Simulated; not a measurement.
# Rb2Si: from a trial structure to a relaxed crystal

Theory: DFT PBE, scalar-relativistic, plane waves, PAW. Cutoff 420 eV, Γ-centred k mesh, Gaussian smearing, no spin polarisation in the final step.

The start puts Rb2Si on the sites of a reported CuCl2 cell (C2/m, No. 12), with Si in place of Cu, Rb in place of Cl, at a guessed volume.

```xyz
3
Lattice="3.9825 -1.9033 0.0000 3.9825 1.9033 0.0000 -3.7700 0.0000 6.6622" Properties=species:S:1:pos:R:3 pbc="T T T"
Rb    4.9066    0.0000    1.5283
Rb   -0.7116    0.0000    5.1339
Si    0.0000    0.0000    0.0000
```

Cell and atoms relax at zero pressure; the relaxation can't lower the symmetry of the start. After a coarse first stage the cell is made exact in the group found at 0.06 Å.

The zero of energy is the elements' standard structures at the same level; no fitted shifts are applied.

(1) What does it relax into?

(2) What are its volume, energy, density and gap?

## Answers

(1) It ends in Immm (No. 71). Conventional cell: a = 3.767 Å, b = 6.581 Å, c = 10.042 Å. Rb is coordinated by 4 Si at 3.65–3.80 Å and 7 Rb at 3.77–3.98 Å; Si has 8 Rb at 3.65–3.80 Å and 2 Si at 3.77 Å.

```xyz
3
Lattice="-1.8834 3.2904 5.0209 1.8834 -3.2904 5.0209 1.8834 3.2904 -5.0209" Properties=species:S:1:pos:R:3 pbc="T T T"
Rb    1.8834    0.0000    3.1217
Rb    0.0000    3.2904    1.8993
Si    0.0000    0.0000    0.0000
```

(2) The volume per atom is 41.49 Å³ and the density is 2.66 g/cm³. The energy over the elements is 0.55 eV/atom. The gap on the 12×12×8 mesh is 0 eV (a metal).

The final run used a 12×12×8 mesh on its 3-atom cell and 0.10 eV smearing. The k mesh leaves about 4 meV/atom of noise in metals. A structure relaxed within its symmetry needn't be a true minimum. The steps took roughly 4 core-minutes in all.